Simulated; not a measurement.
## Na₃ClO at 2.8 GPa (stress–strain coefficients): relaxed-ion elastic tensor

Method: DFT PBE, scalar-relativistic, plane waves, PAW. Settings: 420 eV plane-wave cutoff, Γ-centred 6×6×6 mesh, fixed occupations. No spin polarisation.

The cell is fixed (symmetry leaves no force on the atoms) and stands under 2.8 GPa:
```
CELL_PARAMETERS angstrom
4.42590 0.00000 0.00000
0.00000 4.42590 0.00000
0.00000 0.00000 4.42590
ATOMIC_POSITIONS crystal
Cl 0.00000 0.00000 0.00000
O 0.50000 0.50000 0.50000
Na 0.50000 0.50000 0.00000
Na 0.50000 0.00000 0.50000
Na 0.00000 0.50000 0.50000
```

The cell is the ideal cubic antiperovskite prototype; whether it is the stable structure of this composition wasn't checked.

**Question.** Give the relaxed-ion elastic constants (GPa, Voigt order xx yy zz yz xz xy, on the axes of the cell above).

**Answer.**
C11 = 92.7, C12 = 20.2, C13 = 20.2, C22 = 92.7, C23 = 20.2, C33 = 92.7, C44 = 21.4, C55 = 21.4, C66 = 21.4 GPa; the others vanish.

**Question.** Is the crystal stable against homogeneous strain?

**Answer.** Yes: the least eigenvalue of the tensor is 21.4 GPa.

**Question.** And the moduli of a polycrystal (Hill averages)?

**Answer.** B = 44 GPa, G = 26 GPa, E = 66 GPa, ν = 0.25.

Time and hardware: the PBE elastic-constant run behind this (5 atoms in its input) took 46 s of wall time on one thread (processor not recorded). Launch command: `dft run input.yaml --threads 1 --pin off --max-ram 1228MiB --backend cpu --events-out ev --progress --plain --runs-dir out`. The program was a development build.
